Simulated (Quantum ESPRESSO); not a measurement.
# Ta(100) under a row of overlayers, part 2 of 8

Aim: how a monolayer of each of several elements shifts the work function of Ta(100).

Quantum ESPRESSO 7.5; plane-wave DFT, PBE, GBRV ultrasoft pseudopotentials.

So far. Step 2 (Relaxing the ions, clean face, with nosym = False): The message: “checkallsym (1): some of the original symmetry operations not satisfied”. The slab starts symmetric, and holding atoms on one side alone breaks that symmetry at the first step; without symmetry the check falls away, at the price of more k points. Step 3 (Relaxation with pw.x, clean face): The relaxation lowers the energy by 32 meV an atom. On the free atoms the largest force ends at 0.000 eV/Å.

## Step 4: Ground state, clean face

Open boundaries by another road: assume_isolated = 'esm' with bc1, the slab centred on z = 0.

clean.esm.in

```
&control
  prefix = 'clean.esm'
  outdir = './out'
  pseudo_dir = './pseudo'
  calculation = 'scf'
  tprnfor = .true.
/
&system
  ibrav = 0
  nat = 5
  ntyp = 1
  ecutwfc = 40
  ecutrho = 200
  occupations = 'smearing'
  smearing = 'mv'
  degauss = 0.02
  assume_isolated = 'esm'
  esm_bc = 'bc1'
/
&electrons
  conv_thr = 1e-07
  mixing_beta = 0.4
  electron_maxstep = 120
  mixing_mode = 'local-TF'
/
ATOMIC_SPECIES
  Ta  180.9479  ta_pbe_v1.uspp.F.UPF
CELL_PARAMETERS angstrom
  3.31000000000000 0.00000000000000 0.00000000000000
  0.00000000000000 3.31000000000000 0.00000000000000
  0.00000000000000 0.00000000000000 22.62000000000000
ATOMIC_POSITIONS crystal
  Ta  0.000000000000 0.000000000000 -0.142306593950
  Ta  0.500000000000 0.500000000000 -0.069141253550
  Ta  0.000000000000 0.000000000000 0.004024086850
  Ta  0.499999990200 0.500000006500 0.078879751450
  Ta  -0.000000013100 0.000000008900 0.142306593950
K_POINTS automatic
  8 8 1 0 0 0
```

The run is started by

```console
OMP_NUM_THREADS=1 mpirun -n 4 pw.x -nk 4 -in clean.esm.in > clean.esm.out
```

The program printed:

```text
[banner, memory and clock lines left out]
Program PWSCF v.7.5 starts
[citation notice left out]

[...]
Message from routine setup:
[...]
bravais-lattice index     =            0
     lattice parameter (alat)  =       6.2550  a.u.
     unit-cell volume          =    1672.4194 (a.u.)^3
     number of atoms/cell      =            5
     number of atomic types    =            1
     number of electrons       =        65.00
     number of Kohn-Sham states=           40
     kinetic-energy cutoff     =      40.0000  Ry
     charge density cutoff     =     200.0000  Ry
     scf convergence threshold =      1.0E-07
     mixing beta               =       0.4000
     number of iterations used =            8  local-TF  mixing
     Exchange-correlation= SLA  PW   PBE  PBE
                           (   1   4   3   4   0   0   0)

     Effective Screening Medium Method
     Boundary Conditions: Vacuum-Slab-Vacuum
     total charge in unit cell        =   0.0000
     grid points for fit at edges     =        4

[...]
PseudoPot. # 1 for Ta read from file:
     ./pseudo/ta_pbe_v1.uspp.F.UPF
     Pseudo is Ultrasoft + core correction, Zval = 13.0
     Generated by new atomic code, or converted to UPF format
     Using radial grid of  921 points,  7 beta functions with:
                l(1) =   0
                l(2) =   0
                l(3) =   1
                l(4) =   1
                l(5) =   2
                l(6) =   2
                l(7) =   3
     Q(r) pseudized with  6 coefficients,  rinner =    1.300   1.300   1.300
                                                       1.300   1.300   1.300
                                                       1.300

     atomic species   valence    mass     pseudopotential
     Ta               13.00   180.94790     Ta( 1.00)

      8 Sym. Ops. (no inversion) found

[...]
number of k points=    15  Marzari-Vanderbilt smearing, width (Ry)=  0.0200
[...]
Dense  grid:    79701 G-vectors     FFT dimensions: (  30,  30, 200)

     Smooth grid:    57253 G-vectors     FFT dimensions: (  25,  25, 180)

     Initial potential from superposition of free atoms

     starting charge      64.9944, renormalised to      65.0000

     negative rho (up, down):  4.697E-01 0.000E+00
     Starting wfcs are   65 randomized atomic wfcs

     per-process dynamical memory:    74.7 Mb

     Self-consistent Calculation

     iteration #  1     ecut=    40.00 Ry     beta= 0.40
     Davidson diagonalization with overlap
     ethr =  1.00E-02,  avg # of iterations =  1.2

     negative rho (up, down):  4.745E-01 0.000E+00

     total energy              =    -709.13287127 Ry
     estimated scf accuracy    <       3.96991559 Ry

     iteration #  2     ecut=    40.00 Ry     beta= 0.40
[...]
negative rho (up, down):  4.879E-01 0.000E+00

[...]
total energy              =    -708.77115638 Ry
     estimated scf accuracy    <       2.24602001 Ry

     iteration #  3     ecut=    40.00 Ry     beta= 0.40
[...]
negative rho (up, down):  4.778E-01 0.000E+00

[...]
total energy              =    -708.84616584 Ry
     estimated scf accuracy    <       1.42470055 Ry

     iteration #  4     ecut=    40.00 Ry     beta= 0.40
[...]
negative rho (up, down):  4.806E-01 0.000E+00

[...]
total energy              =    -709.14972181 Ry
     estimated scf accuracy    <       1.77406107 Ry

     iteration #  5     ecut=    40.00 Ry     beta= 0.40
[...]
negative rho (up, down):  4.843E-01 0.000E+00

[...]
total energy              =    -709.04044554 Ry
     estimated scf accuracy    <       2.13294387 Ry

     iteration #  6     ecut=    40.00 Ry     beta= 0.40
[...]
negative rho (up, down):  4.824E-01 0.000E+00

[...]
total energy              =    -709.08143620 Ry
     estimated scf accuracy    <       0.63623430 Ry

[...]
iteration # 46     ecut=    40.00 Ry     beta= 0.40
[...]
negative rho (up, down):  4.880E-01 0.000E+00

[...]
total energy              =    -709.13049060 Ry
     estimated scf accuracy    <       0.00000166 Ry

     iteration # 47     ecut=    40.00 Ry     beta= 0.40
[...]
negative rho (up, down):  4.880E-01 0.000E+00

[...]
total energy              =    -709.13049563 Ry
     estimated scf accuracy    <       0.00000022 Ry

     iteration # 48     ecut=    40.00 Ry     beta= 0.40
[...]
negative rho (up, down):  4.880E-01 0.000E+00

[...]
total energy              =    -709.13049105 Ry
     estimated scf accuracy    <       0.00000018 Ry

     iteration # 49     ecut=    40.00 Ry     beta= 0.40
[...]
negative rho (up, down):  4.880E-01 0.000E+00

[...]
End of self-consistent calculation

          k = 0.0000 0.0000 0.0000 (  7143 PWs)   bands (ev):

   -72.1599 -71.8458 -71.2408 -71.1428 -70.9287 -38.6844 -38.5131 -38.5131
   -38.4719 -38.3067 -38.3067 -37.9483 -37.7952 -37.7952 -37.6338 -37.4376
   -37.4376 -37.2995 -37.1836 -37.1836 -11.4110  -9.9552  -8.0209  -7.6825
    -7.4202  -6.8581  -6.8497  -5.1077  -4.0221  -3.8427  -3.4163  -3.4160
    -3.3301  -3.1954  -3.1947  -2.7690  -2.7673  -2.7672  -2.5920  -0.8178

          k = 0.0000 0.1250 0.0000 (  7139 PWs)   bands (ev):

   -72.1586 -71.8437 -71.2357 -71.1451 -70.9298 -38.6884 -38.5489 -38.5047
   -38.4900 -38.3438 -38.2885 -37.9339 -37.8705 -37.7798 -37.5729 -37.4821
   -37.4467 -37.2677 -37.2066 -37.2047 -11.0860  -9.6975  -7.9002  -7.4805
    -7.2058  -6.9239  -6.5087  -5.1296  -4.2346  -4.0010  -3.9349  -3.8002
    -3.5707  -3.2474  -3.1192  -3.1104  -2.7714  -1.9440  -1.8892  -1.8485

[...]
the Fermi energy is    -3.8653 ev

!    total energy              =    -709.13047823 Ry
     estimated scf accuracy    <       0.00000003 Ry
     smearing contrib. (-TS)   =      -0.00061407 Ry
     internal energy E=F+TS    =    -709.12986415 Ry

     The total energy is F=E-TS. E is the sum of the following terms:
     one-electron contribution =    6821.58108879 Ry
     hartree contribution      =   -3433.01485082 Ry
     xc contribution           =    -210.88974139 Ry
     ewald contribution        =   -3886.80636074 Ry

     convergence has been achieved in  49 iterations

     negative rho (up, down):  4.880E-01 0.000E+00

     Forces acting on atoms (cartesian axes, Ry/au):

     atom    1 type  1   force =     0.00000000    0.00000000    0.05527338
     atom    2 type  1   force =     0.00000000    0.00000000   -0.05949513
     atom    3 type  1   force =     0.00000000    0.00000000    0.00406646
     atom    4 type  1   force =     0.00000000    0.00000000   -0.00003006
     atom    5 type  1   force =     0.00000000    0.00000000    0.00015638

     Total force =     0.081310     Total SCF correction =     0.000560

[...]
```

The job ended after 2.3 min (4 MPI ranks of Arm Neoverse V1, shared host; peak memory 0.87 GiB).

This step gave:

```
free energy                                                    : -9648.2117 eV
Fermi energy                                                   : -3.865 eV
vacuum line at the lower end of the cell, over the Fermi level : 3.982 eV
vacuum line at the upper end of the cell, over the Fermi level : 3.749 eV
```

The potential energy, planar mean oscillates, so the rows of the table below give means over windows of 1 Å about each position, cut where the curve ends. Its maxima inside the range that stand out by 2 % of the span (Å: eV): -1.6: -4.87, 0.1: -4.93, 1.7: -4.95. Its minima: -2.5: -6.15, -0.8: -6.16, 0.9: -5.81, 2.5: -8.03.

Electrostatic potential energy of an electron; zero at the Fermi level. Table of potential energy, planar mean by z; means over each step:

| z (Å) | potential energy, planar mean (eV) |
| --- | --- |
| -11 | 3.98 |
| -10 | 3.98 |
| -9 | 3.98 |
| -8 | 3.98 |
| -7 | 3.96 |
| -6 | 3.83 |
| -5 | 2.79 |
| -4 | -2.55 |
| -3 | -5.58 |
| -2 | -5.44 |
| -1 | -5.68 |
| 0 | -5.24 |
| 1 | -5.53 |
| 2 | -6.06 |
| 3 | -6.39 |
| 4 | -2.43 |
| 5 | 2.67 |
| 6 | 3.61 |
| 7 | 3.73 |
| 8 | 3.75 |
| 9 | 3.75 |
| 10 | 3.75 |
| 11 | 3.75 |

The vacuum levels are read from the outermost 0.7 Å of the cell on either side.

The run needed 49 iterations to bring the estimated error under 1e-07 Ry; the largest force on any atom, held or free, is 1.53 eV/Å.

Inside the slab this potential holds the local part of the pseudopotentials, which can be repulsive at the nuclei; only its value in the vacuum has a meaning of its own.

## Step 5: Projected density of states, clean face

projwfc.x splits the states by atom and orbital; the spilling says how much the atomic basis misses.

clean.pdos.in

```
&projwfc
  prefix = 'clean.esm'
  outdir = './out'
  filpdos = 'clean.pdos'
  Emin = -11.865
  Emax = 0.135
  DeltaE = 0.1
  ngauss = 0
  degauss = 0.01
/
```

The run is started by

```console
OMP_NUM_THREADS=1 mpirun -n 4 projwfc.x -in clean.pdos.in > clean.pdos.out
```

The program printed:

```text
[banner, memory and clock lines left out]
Program PROJWFC v.7.5 starts

          URL

     ./out/clean.esm.save/

     IMPORTANT: XC functional enforced from input :
     Exchange-correlation= PBE
                           (   1   4   3   4   0   0   0)
     Any further DFT definition will be discarded
     Please, verify this is what you really want

     negative rho (up, down):  4.880E-01 0.000E+00

     Gaussian broadening (read from input): ngauss,degauss=   0    0.010000

     Calling projwave ....
     one sub-group per band group will be used

     linear algebra parallelized on   4 procs

  Problem Sizes
  natomwfc =           65
  nx       =           33
  nbnd     =           40
  nkstot   =           15
  npwx     =         1809
  nkb      =          125

     Atomic states used for projection
     (read from pseudopotential files):

     state #   1: atom   1 (Ta ), wfc  1 (l=0 m= 1)
     state #   2: atom   1 (Ta ), wfc  2 (l=1 m= 1)
     state #   3: atom   1 (Ta ), wfc  2 (l=1 m= 2)
     state #   4: atom   1 (Ta ), wfc  2 (l=1 m= 3)
     state #   5: atom   1 (Ta ), wfc  3 (l=2 m= 1)
     state #   6: atom   1 (Ta ), wfc  3 (l=2 m= 2)
     state #   7: atom   1 (Ta ), wfc  3 (l=2 m= 3)
     state #   8: atom   1 (Ta ), wfc  3 (l=2 m= 4)
     state #   9: atom   1 (Ta ), wfc  3 (l=2 m= 5)
     state #  10: atom   1 (Ta ), wfc  4 (l=0 m= 1)
     state #  11: atom   1 (Ta ), wfc  5 (l=1 m= 1)
     state #  12: atom   1 (Ta ), wfc  5 (l=1 m= 2)
     state #  13: atom   1 (Ta ), wfc  5 (l=1 m= 3)
     state #  14: atom   2 (Ta ), wfc  1 (l=0 m= 1)
     state #  15: atom   2 (Ta ), wfc  2 (l=1 m= 1)
     state #  16: atom   2 (Ta ), wfc  2 (l=1 m= 2)
     state #  17: atom   2 (Ta ), wfc  2 (l=1 m= 3)
     state #  18: atom   2 (Ta ), wfc  3 (l=2 m= 1)
     state #  19: atom   2 (Ta ), wfc  3 (l=2 m= 2)
     state #  20: atom   2 (Ta ), wfc  3 (l=2 m= 3)
     state #  21: atom   2 (Ta ), wfc  3 (l=2 m= 4)
     state #  22: atom   2 (Ta ), wfc  3 (l=2 m= 5)
     state #  23: atom   2 (Ta ), wfc  4 (l=0 m= 1)
     state #  24: atom   2 (Ta ), wfc  5 (l=1 m= 1)
     state #  25: atom   2 (Ta ), wfc  5 (l=1 m= 2)
     state #  26: atom   2 (Ta ), wfc  5 (l=1 m= 3)
     state #  27: atom   3 (Ta ), wfc  1 (l=0 m= 1)
     state #  28: atom   3 (Ta ), wfc  2 (l=1 m= 1)
     state #  29: atom   3 (Ta ), wfc  2 (l=1 m= 2)
     state #  30: atom   3 (Ta ), wfc  2 (l=1 m= 3)
     state #  31: atom   3 (Ta ), wfc  3 (l=2 m= 1)
     state #  32: atom   3 (Ta ), wfc  3 (l=2 m= 2)
     state #  33: atom   3 (Ta ), wfc  3 (l=2 m= 3)
     state #  34: atom   3 (Ta ), wfc  3 (l=2 m= 4)
     state #  35: atom   3 (Ta ), wfc  3 (l=2 m= 5)
     state #  36: atom   3 (Ta ), wfc  4 (l=0 m= 1)
     state #  37: atom   3 (Ta ), wfc  5 (l=1 m= 1)
     state #  38: atom   3 (Ta ), wfc  5 (l=1 m= 2)
     state #  39: atom   3 (Ta ), wfc  5 (l=1 m= 3)
     state #  40: atom   4 (Ta ), wfc  1 (l=0 m= 1)
     state #  41: atom   4 (Ta ), wfc  2 (l=1 m= 1)
     state #  42: atom   4 (Ta ), wfc  2 (l=1 m= 2)
     state #  43: atom   4 (Ta ), wfc  2 (l=1 m= 3)
     state #  44: atom   4 (Ta ), wfc  3 (l=2 m= 1)
     state #  45: atom   4 (Ta ), wfc  3 (l=2 m= 2)
     state #  46: atom   4 (Ta ), wfc  3 (l=2 m= 3)
     state #  47: atom   4 (Ta ), wfc  3 (l=2 m= 4)
     state #  48: atom   4 (Ta ), wfc  3 (l=2 m= 5)
     state #  49: atom   4 (Ta ), wfc  4 (l=0 m= 1)
     state #  50: atom   4 (Ta ), wfc  5 (l=1 m= 1)
     state #  51: atom   4 (Ta ), wfc  5 (l=1 m= 2)
     state #  52: atom   4 (Ta ), wfc  5 (l=1 m= 3)
     state #  53: atom   5 (Ta ), wfc  1 (l=0 m= 1)
     state #  54: atom   5 (Ta ), wfc  2 (l=1 m= 1)
     state #  55: atom   5 (Ta ), wfc  2 (l=1 m= 2)
     state #  56: atom   5 (Ta ), wfc  2 (l=1 m= 3)
     state #  57: atom   5 (Ta ), wfc  3 (l=2 m= 1)
     state #  58: atom   5 (Ta ), wfc  3 (l=2 m= 2)
     state #  59: atom   5 (Ta ), wfc  3 (l=2 m= 3)
     state #  60: atom   5 (Ta ), wfc  3 (l=2 m= 4)
     state #  61: atom   5 (Ta ), wfc  3 (l=2 m= 5)
     state #  62: atom   5 (Ta ), wfc  4 (l=0 m= 1)
     state #  63: atom   5 (Ta ), wfc  5 (l=1 m= 1)
     state #  64: atom   5 (Ta ), wfc  5 (l=1 m= 2)
     state #  65: atom   5 (Ta ), wfc  5 (l=1 m= 3)

[... projections of each state ...]
Lowdin Charges:

     Atom #   1: total charge =  12.8817, s =  2.4382,
     Atom #   1: total charge =  12.8817, p =  6.7929, pz=  2.1958, px=  2.2985, py=  2.2985,
     Atom #   1: total charge =  12.8817, d =  3.6507, dz2=  0.7533, dxz=  0.7094, dyz=  0.7094, dx2-y2=  0.7326, dxy=  0.7460,
     Atom #   2: total charge =  13.1088, s =  2.3011,
     Atom #   2: total charge =  13.1088, p =  6.9943, pz=  2.3411, px=  2.3266, py=  2.3266,
     Atom #   2: total charge =  13.1088, d =  3.8135, dz2=  0.6542, dxz=  0.8619, dyz=  0.8619, dx2-y2=  0.6152, dxy=  0.8203,
     Atom #   3: total charge =  12.9518, s =  2.2790,
     Atom #   3: total charge =  12.9518, p =  6.9061, pz=  2.3161, px=  2.2950, py=  2.2950,
     Atom #   3: total charge =  12.9518, d =  3.7667, dz2=  0.6145, dxz=  0.8051, dyz=  0.8051, dx2-y2=  0.7182, dxy=  0.8239,
     Atom #   4: total charge =  13.1518, s =  2.2901,
     Atom #   4: total charge =  13.1518, p =  6.9578, pz=  2.3270, px=  2.3154, py=  2.3154,
     Atom #   4: total charge =  13.1518, d =  3.9039, dz2=  0.6710, dxz=  0.8731, dyz=  0.8731, dx2-y2=  0.6200, dxy=  0.8668,
     Atom #   5: total charge =  12.8600, s =  2.4137,
     Atom #   5: total charge =  12.8600, p =  6.7396, pz=  2.1718, px=  2.2839, py=  2.2839,
     Atom #   5: total charge =  12.8600, d =  3.7067, dz2=  0.7497, dxz=  0.6968, dyz=  0.6968, dx2-y2=  0.7259, dxy=  0.8376,
     Spilling Parameter:   0.0007

Note: The following floating-point exceptions are signalling: IEEE_DIVIDE_BY_ZERO IEEE_UNDERFLOW_FLAG
Note: The following floating-point exceptions are signalling: IEEE_DIVIDE_BY_ZERO IEEE_UNDERFLOW_FLAG
Note: The following floating-point exceptions are signalling: IEEE_DIVIDE_BY_ZERO IEEE_UNDERFLOW_FLAG
Note: The following floating-point exceptions are signalling: IEEE_DIVIDE_BY_ZERO IEEE_UNDERFLOW_FLAG
```

It took 1.5 s on 4 MPI ranks; peak memory 0.15 GiB; 5.6 s of CPU time.

Numbers from this step:

- spilling of the projection: 7.00e-4

Projected DOS an atom over height of the atomic layer and energy from the Fermi level. Columns are the atomic layers from the bottom up.

Ten even steps from '_' (0.00 states/eV) to '@' (2.55 states/eV), each cell a mean:
```
%%::::::@@
@@--::::##
**--::--++
++------==
**++++==**
##**##****
++++==**++
----..::::
::--::--::
--++--==--
------==--
::------::
..::::::..
__......__
__......__
__________
__________
__________
__________
__________
__________
__________
```
Columns: height of the atomic layer (Å) from -3.22 to 3.22 (not evenly spaced); rows upwards: energy from the Fermi level (eV) from -8.00 to 1.00.

The atomic orbitals miss 0.1 % of the occupied states; for empty states the projections can miss much more.

[end of part 2 of 8]

[Logs are printed without paths, hosts, clocks, repeated set-up lines and the standing remarks that a program may print on its own settings, such as how far it seeks lower states.]

[Hosts, paths, dates, database ids (printed as entryN), source tags and the programs' standing remarks are cut or masked in the printed files.]

[Maps of the electrostatic potential energy from the unnamed code leave out the sawtooth potential of an applied field or a dipole correction, so their vacuum need not be flat; planar profiles and work functions include it.]
